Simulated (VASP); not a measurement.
# Settings for TlCl: atomisation energy

TlCl, molecule in box, 2 atoms in the cell. HSE06; PAW potentials Cl, Tl_d (PBE set). VASP 6.6.1.

Wanted: atomisation energy within 0.03 eV.

Vacuum between images (Å): 10.

The series start from Cutoff ENCUT (eV): 340; box of the atom (Å): 12; SIGMA of the atom: 0.002; ALGO of the atom: All; vacuum between images (Å): 10; PREC: Accurate; LASPH: .TRUE.; LREAL: .FALSE.. Each series keeps the choices made before it, and each single choice may use up half of a tolerance. Times cover all steps of a run.

## Cutoff ENCUT (eV)

| Cutoff ENCUT (eV) | Atomisation energy (eV) |
|---|---|
| 210 | 4.417 |
| 260 | 4.400 |
| 300 | 4.403 |
| 340 | 4.404 |
| 390 | 4.402 |
| 470 | 4.403 |
| 670 (reference) | 4.403 |

Chosen: 210, the loosest value from which every tighter one stays within half of the tolerance.

## Box of the atom (Å)

| Box of the atom (Å) | Atomisation energy (eV) |
|---|---|
| 6 | 4.298 |
| 8 | 4.398 |
| 10 | 4.416 |
| 12 | 4.417 |
| 15 (reference) | 4.425 |

Chosen: 10.

## SIGMA of the atom

| SIGMA of the atom | Atomisation energy (eV) |
|---|---|
| 0.2 | 4.416 |
| 0.1 | 4.416 |
| 0.05 | 4.416 |
| 0.01 | 4.416 |
| 0.002 (reference) | 4.416 |

Chosen: 0.2.

## ALGO of the atom

| ALGO of the atom | Atomisation energy (eV) |
|---|---|
| All | 4.416 |
| Normal | 4.416 |
| Normal, gentle mixing | no result |
| Damped | no result |

Chosen: All.

## All choices together

| Input | Atomisation energy (eV) |
|---|---|
| program defaults with spin kept, smaller boxes (naive) | 4.518 |
| chosen settings | 4.416 |
| reference settings throughout | 4.406 |

The chosen settings stay within the tolerance of the reference run, but the reference itself isn't shown to be converged in: vacuum between images (Å).

## The input

INCAR.step1:
```
SYSTEM = TlCl
PREC     = Accurate       ! precision mode
ENCUT    = 210            ! plane-wave cutoff, eV
EDIFF    = 1E-6           ! SCF threshold, eV
ISMEAR   = 0              ! smearing method
SIGMA    = 0.2            ! smearing width, eV
LREAL    = .FALSE.        ! projectors in reciprocal space
LASPH    = .TRUE.         ! aspherical terms in the spheres
ALGO     = All            ! electronic algorithm
NELM     = 300            ! most SCF steps
LWAVE    = .FALSE.        ! write WAVECAR
LCHARG   = .FALSE.        ! write CHGCAR
GGA      = PE             ! functional
LHFCALC  = .TRUE.         ! exact exchange
HFSCREEN = 0.2            ! screening, 1/A
ISYM     = 0            
ISPIN    = 2              ! spin polarisation
MAGMOM   = 1              ! initial moments
ISEARCH  = 1            
LMAXMIX  = 4              ! l up to which the mixer works
NBANDS   = 10             ! bands
PRECFOCK = Fast          
```

INCAR.step2, as INCAR.step1 but for:
```
- NBANDS = 10
+ NBANDS = 12
```

INCAR.step3, as INCAR.step2 but for:
```
- SIGMA = 0.2
- NELM = 300
- ISPIN = 2
- MAGMOM = 1
- LMAXMIX = 4
- NBANDS = 12
+ SIGMA = 0.01
+ NELM = 120
+ IBRION = 2
+ NSW = 40
+ EDIFFG = -0.01
```

KPOINTS:
```
Automatic mesh
0
Gamma
  1 1 1
  0 0 0
```

POSCAR.step1:
```
Cl
1.0
   10.0000000000      0.0000000000      0.0000000000
    0.0000000000     10.4000000000      0.0000000000
    0.0000000000      0.0000000000     10.8000000000
Cl
1
Direct
    0.5000000000      0.5000000000      0.5000000000
```

POSCAR.step2:
```
Tl
1.0
   10.0000000000      0.0000000000      0.0000000000
    0.0000000000     10.4000000000      0.0000000000
    0.0000000000      0.0000000000     10.8000000000
Tl
1
Direct
    0.5000000000      0.5000000000      0.5000000000
```

POSCAR.step3:
```
TlCl
1.0
   12.5300000000      0.0000000000      0.0000000000
    0.0000000000     12.5300000000      0.0000000000
    0.0000000000      0.0000000000     12.5300000000
Cl Tl
1 1
Direct
    0.5000000007      0.4999999993      0.3989608319
    0.4999999993      0.5000000007      0.6010391681
```

Commands (each step's output is kept before the next begins):
```
cat potpaw_PBE.64/Cl/POTCAR > POTCAR
cp INCAR.step1 INCAR
cp POSCAR.step1 POSCAR
mpirun -np 4 vasp_gam > vasp.out
cat potpaw_PBE.64/Tl_d/POTCAR > POTCAR
rm WAVECAR CHG
cp INCAR.step2 INCAR
cp POSCAR.step2 POSCAR
mpirun -np 4 vasp_gam > vasp.out
cat potpaw_PBE.64/Cl/POTCAR potpaw_PBE.64/Tl_d/POTCAR > POTCAR
rm WAVECAR CHG
cp INCAR.step3 INCAR
cp POSCAR.step3 POSCAR
mpirun -np 4 vasp_gam > vasp.out
```

Limits: Spin-orbit coupling, left out here, lowers the free atoms of heavy p elements, by some tenths of an eV to about one.

The chosen input took VASP 6.6.1 262 s on 4 cores (Intel Xeon 6975P-C (Granite Rapids)), a shared host.

## An input that fails: box of the atom far too small (3.5 A)

It runs to its end, but against the unchanged starting input it is off by 2.997 eV in the atomisation energy.

Box of the free atom (Å): 12 becomes 3.5.

Changes against the starting input:
```
(POSCAR.step1)
-   12.0000000000      0.0000000000      0.0000000000
-    0.0000000000     12.4000000000      0.0000000000
-    0.0000000000      0.0000000000     12.8000000000
+    3.5000000000      0.0000000000      0.0000000000
+    0.0000000000      3.9000000000      0.0000000000
+    0.0000000000      0.0000000000      4.3000000000
(POSCAR.step2)
-   12.0000000000      0.0000000000      0.0000000000
-    0.0000000000     12.4000000000      0.0000000000
-    0.0000000000      0.0000000000     12.8000000000
+    3.5000000000      0.0000000000      0.0000000000
+    0.0000000000      3.9000000000      0.0000000000
+    0.0000000000      0.0000000000      4.3000000000
```
